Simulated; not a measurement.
**Zn, fcc: geometry optimisation**

These are results of DFT, BLYP, plane waves (420 eV) with PAW, scalar-relativistic, not measurements. The PAW files were generated under PBE, with cores re-solved for the functional.

k-point mesh 14×14×14, Fermi-Dirac smearing 0.1 eV, no spin polarisation. Cell and atoms relax.

Starting structure:

```yaml
crystal:
  lattice:
    - [0.0, 1.9665497572, 1.9665497572]
    - [1.9665497572, 0.0, 1.9665497572]
    - [1.9665497572, 1.9665497572, 0.0]
  atoms:
    - { symbol: Zn, position: [0.0, 0.0, 0.0] }
hamiltonian:
  xc: blyp
  pseudopotentials:
    kind: paw
    paw:
      Zn: "pseudopotentials/Zn.paw"
basis:
  ecutwfc: 420
  fft_grid_basis: typed
kpoints:
  mp_grid: { grid: [14, 14, 14], shift: [0, 0, 0] }
magnetization:
  spin_polarized: false
scf:
  occupations: { method: fermi_dirac, width: 0.1 }
relax:
  max_steps: 60
  f_tol: 0.01
  cell: {}
```

Q: The pressure at the start is 5.9 GPa. By how much does the volume change?

A: From 15.21 to 16.76 Å³ per atom, 10.2 %. The final cell has a = 4.063 Å.

Q: How much energy does the relaxation gain?

A: 25.5 meV per atom.

The BLYP relaxation behind this needed 4.5 s (wall time) on 2 threads of Arm Neoverse V1. Launch command: `dft run input.yaml --threads 2 --pin off --max-ram 5120MiB --backend cpu --events-out ev --progress --plain --runs-dir out`. The host was shared with other jobs. The program was a development build.
